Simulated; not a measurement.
# Strain and the gap of CsH (zincblende)

CsH (zincblende), relaxed with r2SCAN. Space group F-43m (No. 216), cubic; conventional cell a = 6.990 Å, 42.70 Å³ an atom. Cs has 4 H at 3.03 Å; H has 4 Cs at 3.03 Å.

The axes x, y and z are those of this cell:
```
CELL_PARAMETERS angstrom
0.00000 3.49517 3.49517
3.49517 0.00000 3.49517
3.49517 3.49517 0.00000
ATOMIC_POSITIONS crystal
Cs 0.00000 0.00000 0.00000
H 0.25000 0.25000 0.25000
```

Unstrained: PBE gives an indirect gap of 2.871 eV, from W to X; the least direct gap is 2.909 eV at X. The r2SCAN gap is indirect, 3.144 eV (W to X), below the direct gap of 3.180 eV at X. The HSE06 gap is indirect, 3.781 eV (W to X), below the direct gap of 3.813 eV at X. Meshes: PBE 6×6×6, r2SCAN 6×6×6, HSE06 4×4×4. Strains are changes of length per length. After each strain the atoms were relaxed again with r2SCAN within the symmetry that the strain leaves, so tilts or polar shifts that break it weren't tested; points keep the names that they have in the unstrained zone. Simulation only: spin-unpolarised, and no claim that this is the phase found in nature.

Changes of the least gap in eV (an overlap counts as a negative gap):

| strain | volume change (%) | space group | PBE | r2SCAN | HSE06 | energy rise, r2SCAN (meV/atom) |
| --- | --- | --- | --- | --- | --- | --- |
| uniaxial -3.45 % along x | -3.4 | I-4m2 | – | – | -0.040 | – |
| uniaxial +4.16 % along [111] | +4.2 | R3m | +0.023 | +0.032 | +0.016 | 2.1 |
| isotropic +3.31 % on every length | +10.3 | F-43m | +0.044 | +0.063 | +0.027 | 7.5 |

Uniaxial -3.45 % along x, other directions held. HSE06: the gap goes from 3.781 to 3.741 eV (-0.040 eV).

Uniaxial +4.16 % along [111], other directions held. HSE06: the gap goes from 3.781 to 3.797 eV (+0.016 eV). Stress change with r2SCAN, compression positive: xx -0.26, yy -0.26, zz -0.26, xy -0.08, xz -0.08, yz -0.08 GPa.

Isotropic +3.31 % on every length. HSE06: the gap goes from 3.781 to 3.808 eV (+0.027 eV). Stress change with r2SCAN, compression positive: xx -0.54, yy -0.54, zz -0.54 GPa. For HSE06, dE_g/d ln V = 0.3 eV over this step.

Spin-orbit coupling is left out.

The meshes of the hybrids are coarse, so their gaps aren't converged to the digits shown.

Wall times with 2 atoms in the input: PBE single point (3 runs), 0.83 to 1.4 s each; r2SCAN single point (3 runs), 1.9 to 3.3 s each; HSE06 single point (4 runs), 16 to 31 s each. They ran on 2 to 4 threads of Intel Xeon Platinum 8375C (Ice Lake), where recorded. Launch command of the longest: `dft run input.yaml --threads 2 --pin off --max-ram 2211MiB --backend cpu --events-out ev --progress --plain --runs-dir out`. This isn't a like-for-like benchmark. Some hosts were shared with other jobs. The program was a development build.
